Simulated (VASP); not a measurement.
The system is CaBeBC.

```xyz
4
Lattice="3.3087 0.0000 0.0000 -1.6544 2.8654 0.0000 0.0000 0.0000 5.1304" Properties=species:S:1:pos:R:3 pbc="T T T"
Ca    0.0000    1.9103    2.7117
Be    0.0000    0.0000    5.0213
B     1.6544    0.9551    0.7594
C     1.6544    0.9551    4.4549
```

The cell was built by a generator and needn't be a form met in nature.

```yaml
Program: VASP 6.6.1
Task: relaxation of cell and atoms
Functional: revPBE
Potentials_or_basis: VASP PAW PBE potentials, release 64 (Ca_sv, Be, B, C)
Cutoff: 600 eV
k_mesh: 7 × 7 × 4
Occupations: fermi-dirac, width 0.05 eV
Spin: no spin polarisation
```

At the start: pressure 2.5 GPa; volume 12.16 Å³/atom.

How do energy, volume and symmetry change on relaxing?

Over 14 steps the energy falls by 2.2 meV/atom and the volume is 12.46 Å³/atom (+2.5 %); space group P3m1 (No. 156, to 0.05 Å).

The path:
| step | energy change (eV) | largest force (eV/Å) | pressure (GPa) | volume (Å³) |
| --- | --- | --- | --- | --- |
| 1 | 0.0000 | 0.1722 | 2.49 | 48.64 |
| 2 | 0.0019 | 0.8269 | -1.35 | 49.98 |
| 3 | -0.0054 | 0.3117 | 0.69 | 49.26 |
| 4 | -0.0074 | 0.2145 | -0.48 | 50.28 |
| 5 | -0.0089 | 0.0113 | -0.03 | 49.87 |
| 6 | -0.0089 | 0.0226 | 0.05 | 49.84 |
| 7 | -0.0089 | 0.0231 | 0.05 | 49.84 |
| 8 | -0.0089 | 0.0095 | 0.05 | 49.83 |
| 9 | -0.0089 | 0.0085 | 0.03 | 49.83 |
| 10 | -0.0089 | 0.0119 | 0.04 | 49.83 |
| 11 | -0.0089 | 0.0105 | 0.05 | 49.83 |
| 12 | -0.0089 | 0.0097 | 0.05 | 49.83 |
| 13 | -0.0089 | 0.0077 | 0.03 | 49.84 |
| 14 | -0.0089 | 0.0041 | 0.01 | 49.86 |

Final structure:
```
CELL_PARAMETERS angstrom
3.33909 0.00000 0.00000
-1.66954 2.89174 0.00000
0.00000 0.00000 5.16333
ATOMIC_POSITIONS crystal
Ca 0.33333 0.66667 0.52831
Be 0.00000 0.00000 0.97924
B 0.66667 0.33333 0.14764
C 0.66667 0.33333 0.86845
```

Caveat: the PAW data sets were made with another functional, which shifts forces and pressure a little.

Run time: the revPBE cell relaxation behind this (4 atoms in its input) took 4.5 min of wall time on one MPI rank of Intel Xeon Platinum 8488C (Sapphire Rapids). The command was `mpirun -np 1 vasp_std > vasp.out`. The host was shared, so the time is rough.
